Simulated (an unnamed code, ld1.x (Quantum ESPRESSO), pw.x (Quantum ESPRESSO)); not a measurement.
# pw.x on fcc V: one setting changed

Potential: norm-conserving Troullier–Martins (Kleinman–Bylander form), ld1.x (Quantum ESPRESSO) 7.5, PBEsol; core [Ar], reference 3d3 4s2 4p0; waves: 4s (bound): rc 2.80 bohr; 4p (bound, empty): rc 3.35 bohr; 3d (bound): rc 1.80 bohr; local part: all-electron potential smoothed inside 1.85 bohr (lloc = -2); core correction: none.

The reference run (k-mesh 15³, cutoffs 100/400 Ry, Fermi–Dirac 0.01 Ry, mixing_beta 0.4, conv_thr 1e-9, no spin) gives -0.47 GPa at 13.441 Å³/atom, where all-electron LAPW gives -0.24 GPa. This run, with its own iteration cap, changes input_dft to pbee, a wrong or extreme entry chosen on purpose.

```
&control
  calculation='scf', prefix='x', pseudo_dir='./', outdir='./tmp', tstress=.true., disk_io='none'
/
&system
  ibrav=0, nat=1, ntyp=1, ecutwfc=100, ecutrho=400, nbnd=9,
  occupations='smearing', smearing='fd', degauss=0.01, input_dft='pbee'
/
&electrons
  conv_thr=1e-09, mixing_beta=0.4, electron_maxstep=70
/
ATOMIC_SPECIES
V 1.0 V.UPF
CELL_PARAMETERS angstrom
  0.00000000 1.88712439 1.88712439
  1.88712439 0.00000000 1.88712439
  1.88712439 1.88712439 0.00000000
ATOMIC_POSITIONS crystal
V 0.0000 0.0000 0.0000
K_POINTS automatic
15 15 15 0 0 0
```

```bash
pw.x < V.scf.in > V.scf.out
```

Q: How does the run end?

A: It converges in 9 iterations; the free energy moves by +48.04 eV/atom and the pressure by +131.62 GPa. The name is a misspelling that pw.x reads only in part, so most of exchange and correlation is missing and the result is not meaningful.

```
Exchange-correlation= PBEE
     Message from routine setup:
     using ibrav=0 with symmetry is DISCOURAGED, use correct ibrav instead
     lattice parameter (alat)  =       5.0433  a.u.
     unit-cell volume          =      90.7044 (a.u.)^3
     number of electrons       =         5.00
     number of Kohn-Sham states=            9
     kinetic-energy cutoff     =     100.0000  Ry
     charge density cutoff     =     400.0000  Ry
     scf convergence threshold =      1.0E-09
     Exchange-correlation= PBEE
     number of k points=   120  Fermi-Dirac smearing, width (Ry)=  0.0100
     iteration #  1     ecut=   100.00 Ry     beta= 0.40
     total energy              =      -8.73517033 Ry
     estimated scf accuracy    <       0.50885395 Ry
     iteration #  2     ecut=   100.00 Ry     beta= 0.40
     total energy              =      -8.82598150 Ry
     estimated scf accuracy    <       0.00639061 Ry
     iteration #  3     ecut=   100.00 Ry     beta= 0.40
     total energy              =      -8.82898585 Ry
     estimated scf accuracy    <       0.00051386 Ry
     [... 3 iterations left out ...]
     iteration #  7     ecut=   100.00 Ry     beta= 0.40
     total energy              =      -8.82919899 Ry
     estimated scf accuracy    <       0.00000001 Ry
     iteration #  8     ecut=   100.00 Ry     beta= 0.40
     total energy              =      -8.82919899 Ry
     estimated scf accuracy    <          2.8E-09 Ry
     iteration #  9     ecut=   100.00 Ry     beta= 0.40
     the Fermi energy is    23.0887 ev
!    total energy              =      -8.82919899 Ry
     estimated scf accuracy    <          9.3E-11 Ry
     smearing contrib. (-TS)   =      -0.00609856 Ry
     The total energy is F=E-TS. E is the sum of the following terms:
     one-electron contribution =       6.85661540 Ry
     hartree contribution      =       0.42577900 Ry
     xc contribution           =      -0.03471712 Ry
     ewald contribution        =     -16.07077770 Ry
     convergence has been achieved in   9 iterations
          total   stress  (Ry/bohr**3)                   (kbar)     P=     1311.49
     Message from routine punch:
     Nothing written, as per user request (disk_io='none')
```

The run took about 26 s on one core of a shared host (Neoverse-V1, 32 threads, 247 GiB, load 23).
